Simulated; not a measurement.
The calculation used an electronic-structure code, DFT PBE, scalar-relativistic, plane waves, PAW. All cells share a 420 eV cutoff and Γ-centred k meshes spaced at most about 0.3 Å⁻¹ (about 0.25 or finer for metals, 2π included). No spin polarisation.

Each guess is relaxed in cell and atoms at zero pressure, on a coarse mesh first where it starts far from rest and then on a converged one. The steps can't lower the symmetry of the start, but it can rise. Energies are static (0 K, no zero-point motion).

Two unrelaxed guesses for Si5Te:

A.

```
CELL_PARAMETERS angstrom
5.44819 0.00000 0.00000
-2.72409 4.71827 0.00000
0.00000 0.00000 5.02679
ATOMIC_POSITIONS crystal
Si 0.66667 0.33333 0.00000
Si 0.31942 0.00000 0.50000
Si 0.68058 0.68058 0.50000
Si 0.00000 0.31942 0.50000
Si 0.33333 0.66667 0.00000
Te 0.00000 0.00000 0.00000
```

B.

```
CELL_PARAMETERS angstrom
0.00000 3.92462 3.92462
3.92462 0.00000 3.92462
3.92462 3.92462 0.00000
ATOMIC_POSITIONS crystal
Si 0.25000 0.25000 0.25000
Si 0.12959 0.62347 0.62347
Si 0.62347 0.62347 0.62347
Si 0.62347 0.62347 0.12959
Si 0.62347 0.12959 0.62347
Te 0.00000 0.00000 0.00000
```

Question: Which guess leads to the lower structure, and by how much?

Answer: A ends lower, by 238 meV/atom. A: P-62m at 21.5 Å³/atom → P-62m at 18.3 Å³/atom; B: F-43m at 20.1 Å³/atom → F-43m at 17.5 Å³/atom. Counting Si atoms around Te (those within 1.25 times the shortest such distance or 1.15 times the sum of covalent radii, 1.27 where that leaves under three; a plus sign parts nearer from farther groups; the shortest distance is added where it exceeds 1.18 times the sum of covalent radii), the end of A has Te 6+6 and the end of B has Te 16 from 3.1 Å. The end of A holds Si–Si bonds in all directions (shortest 2.54 Å); in the end of B the shortest Si–Si distance is 2.63 Å, near bonding range too. End of A. Conventional cell: a = 6.112 Å, c = 3.390 Å. Si on a site of symmetry -6 is surrounded by 6 Si at 2.54 Å, 5 Si at 3.39–3.53 Å and 3 Te at 3.53 Å; around Si on a site of symmetry m2m lie 4 Si at 2.54 Å and 2 Te at 2.92 Å; around Te lie 6 Si at 2.92 Å, 2 Te at 3.39 Å and 6 Si at 3.53 Å. End of B. Conventional cell: a = 7.490 Å. Si on a site of symmetry -43m is surrounded by 12 Si at 3.10 Å and 4 Te at 3.24 Å; Si on a site of symmetry 3m has 6 Si at 2.63–2.67 Å, 3 Si at 3.10 Å and 3 Te at 3.11 Å; Te has 16 Si at 3.11–3.24 Å.

Ends held by symmetry can be saddle points. Even the lowest of the cells shown lies +0.43 eV/atom against the elements. These runs have no spin–orbit coupling, which can matter for Te. Some types were kept out of the candidates beforehand, so the set may lack a known form.
